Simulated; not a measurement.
Level of theory: DFT PBE, scalar-relativistic, plane waves, PAW. Settings: cutoff 420 eV, Γ-centred meshes spaced at most about 0.3 Å⁻¹ (2π included), Gaussian smearing. No spin polarisation.

All energies are static (0 K, no zero-point motion).

Two relaxed structures of In2TeBr4:

A. Space group P4/mmm (No. 123), tetragonal, a = 7.789 Å, c = 4.411 Å. In has 8 Br at 3.53 Å; Te is surrounded by 4 Br at 2.78 Å; around Br lie 1 Te at 2.78 Å and 4 In at 3.53 Å.

B. Space group I4/mmm (No. 139), tetragonal, a = 7.832 Å, c = 8.599 Å. In has 8 Br at 3.51 Å, 2 In at 4.30 Å and 4 Te at 4.47 Å; Te has 4 Br at 2.78 Å and 8 In at 4.47 Å; Br has 1 Te at 2.78 Å and 4 In at 3.51 Å.

Question: Which is lower in energy, and by how much?

Answer: B is lower, by 6 meV/atom. A has space group P4/mmm (No. 123), 38.2 Å³/atom and a gap of 0.83 eV on its mesh; B has space group I4/mmm (No. 139), 37.7 Å³/atom and a gap of 1.28 eV. Both come from invented guesses. The lowest form computed isn't among them: it has space group Pm (No. 6), 39.4 Å³/atom and lies 101 meV/atom below the best shown.

Spin–orbit coupling, which can matter for Te, is left out. Kohn–Sham gaps at this level usually fall short of measured ones. The missing spin–orbit coupling can work the other way here. Cells relaxed within their symmetry can be saddle points. Some structure types and database cells were kept out of the candidates from the start, so a known form may be missing.
